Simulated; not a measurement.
## CdF$_{2}$: relaxation

Run with:

```bash
dft run input.yaml --threads 1 --pin off --max-ram 2560MiB --backend cpu --events-out ev --progress --plain --runs-dir out
```

input.yaml:

```yaml
crystal:
  lattice:
    - [5.04405, 0.0, 0.0]
    - [0.0, 5.04405, 0.0]
    - [0.0, 0.0, 3.359769]
  atoms:
    - { symbol: Cd, position: [0.0, 0.0, 0.0], spin: 2.0 }
    - { symbol: Cd, position: [0.5, 0.5, 0.5] }
    - { symbol: F, position: [0.3024, 0.3024, 0.0] }
    - { symbol: F, position: [0.1976, 0.8024, 0.5] }
    - { symbol: F, position: [0.6976, 0.6976, 0.0] }
    - { symbol: F, position: [0.8024, 0.1976, 0.5] }
  symmetry: { tolerance: 0.0003 }
kpoints:
  mp_grid: { grid: [4, 4, 5], shift: [0, 0, 0] }
scf:
  occupations: { method: gaussian, width: 0.0831 }
  max_iter: 100
hamiltonian:
  pseudopotentials: { kind: paw }
  xc: pbe
basis:
  ecutwfc: 420
output:
  forces: true
  stress: true
  eigenvalues: true
relax:
  max_steps: 40
  cell: {}
```

Origin of the cell: a known structure type with other elements, at an estimated volume, so it need not be a known compound.

Output:

```
Error: inconsistent input (magnetization.spin_polarized): false but per-atom `spin:`, `per_species`, `initial_magnetization`, `magnetic_field`, or `spin_locking` is set
```

Why did it fail?

It holds a moment without spin polarisation: `magnetization` left out; `crystal.atoms[0].spin` typed as 2.0. The input was rejected before any iteration.

The run behind this (6 atoms in its input) lasted 0.05 s of wall time on one thread of AMD EPYC 7R43 (Zen 3). The host was shared, and the program was a development build.
